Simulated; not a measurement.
# LuBi (NiAs-type structure)

The computed numbers are results of PBEsol, scalar-relativistic (no spin polarisation) in a plane-wave PAW code at 420 eV, Γ-centred 8×8×6 mesh, 0.05 eV Gaussian smearing. The datasets are the program's generated set soft_2.

```xyz
4
Lattice="4.3330 0.0000 0.0000 -2.1665 3.7525 0.0000 0.0000 0.0000 7.2587" Properties=species:S:1:pos:R:3 pbc="T T T"
Lu    0.0000    0.0000    0.0000
Lu    0.0000    0.0000    3.6293
Bi    0.0000    2.5016    1.8147
Bi    2.1665    1.2508    5.4440
```

This is a trial structure: such lanthanide and actinide compounds mostly take the rock-salt structure.

The cell above was scaled in volume, and shape and atoms were relaxed at each volume within its symmetry. Energies are counted from the cell above.

The cell is relaxed to zero pressure at this level.

```tsv
V (Å³/atom)	ΔE (meV/atom)	P (GPa)
28.32	?	?
28.92	2.2	1.3
29.51	0.0	0.0
30.10	2.2	-1.1
30.69	8.2	-2.1
```

Q: Fill in the withheld row.

A: ΔE (meV/atom): 9.4, P (GPa): 2.7.

Q: What do the points give for the equilibrium volume, the bulk modulus and its pressure derivative (third-order Birch–Murnaghan)?

A: V0 = 29.50 Å³/atom, B0 = 60 GPa, B0′ = 4.9.

B0·V0 = 59.5 GPa × 29.50 Å³ = 10.96 eV/atom sets the scale: near the minimum ΔE ≈ ½ B0 V0 x², with x = V/V0 − 1, and a pressure of 0.6 GPa squeezes the volume by about 1 %. At the ends of the curve: x = −4.0 % predicts 8.7 meV/atom and the run gives 9.4; x = +4.0 % predicts 8.9 meV/atom and the run gives 8.2. Compression costs more and expansion less than the parabola says, since the crystal stiffens as it shrinks; B0′ measures that.

No spin–orbit coupling, a notable omission for heavy elements. The run is a metal.

Wall times with 4 atoms in the input, where recorded: PBEsol fixed-volume relaxation (4 runs), 17 to 29 s each; PBEsol single point, 43 s. They ran on 4 threads (processor not recorded). This isn't a like-for-like benchmark. The program was a development build.
